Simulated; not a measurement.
The elements of this relaxed trial crystal are hidden behind letters.

```
lattice vectors (Å)
   2.9870    0.0000    0.0000
   0.0000    2.9870    0.0000
   0.0000    0.0000   12.6168
fractional positions
X 0.0000 0.0000 0.8148
X 0.0000 0.0000 0.1852
X 0.5000 0.5000 0.3432
X 0.0000 0.0000 0.5000
X 0.5000 0.5000 0.6568
Z 0.5000 0.5000 0.0000
Q 0.0000 0.0000 0.0000
Q 0.5000 0.5000 0.1860
Q 0.0000 0.0000 0.3428
Q 0.5000 0.5000 0.5000
Q 0.0000 0.0000 0.6572
Q 0.5000 0.5000 0.8140
```

These are results of DFT PBE, scalar-relativistic, plane waves, PAW, not measurements. Cutoff 420 eV, Γ-centred 10×10×2 mesh (12-atom cell), Gaussian smearing of 0.02 eV, no spin polarisation.

```
Space group                                 : P4/mmm (No. 123)
Conventional cell                           : a = 2.987 Å, c = 12.617 Å
Volume per atom                             : 9.38 Å³
Density                                     : 4.92 g/cm³
Formation energy                            : −0.804 eV/atom
Gap on the 10×10×2 mesh of the 12-atom cell : 2.15 eV
```

Energies are uncorrected and count from the elements' standard states at the same level.

Problem. X is a p-block element of period 3, Z is a p-block element of period 5 and Q is a p-block element of period 2. Which elements are they?

Solution. X = Al, Z = In, Q = N, so the formula is Al5InN6. Density times volume gives a mean mass of 4.92 × 9.38/1.6605 = 27.8 u per atom, and this set has 27.8 u. Around Al on a site of symmetry 4mm lie 1 N at 1.99 Å, 4 N at 2.11 Å and 1 N at 2.34 Å; In is surrounded by 4 N at 2.11 Å and 2 N at 2.35 Å; N on a site of symmetry 4/mmm is surrounded by 4 In at 2.11 Å and 2 Al at 2.34 Å; 5 more sites not described. Other sets within the hints have nearly the same mass, so mass alone doesn't settle it; this one was computed.

Kohn–Sham gaps at this level usually fall short of measured ones. Symmetry constrained the relaxation, so the result can be a saddle point. Another cell of Al5InN6 relaxed alike, in P-4m2, lies 260 meV/atom lower, so this cell isn't the stable form at this level.

Wall-clock times with 12 atoms in the input, where recorded: PBE single point (2 runs), 7.2 to 39 s each; PBE cell relaxation (3 runs), 38 to 86 s each. They ran on one thread of Arm Neoverse V1. Launch command: `dft run input.yaml --threads 1 --pin off --max-ram 2560MiB --backend cpu --events-out ev --progress --plain --runs-dir out`. Each time covers all that its run computed. The hosts were shared, so the times are rough. The program was a development build.
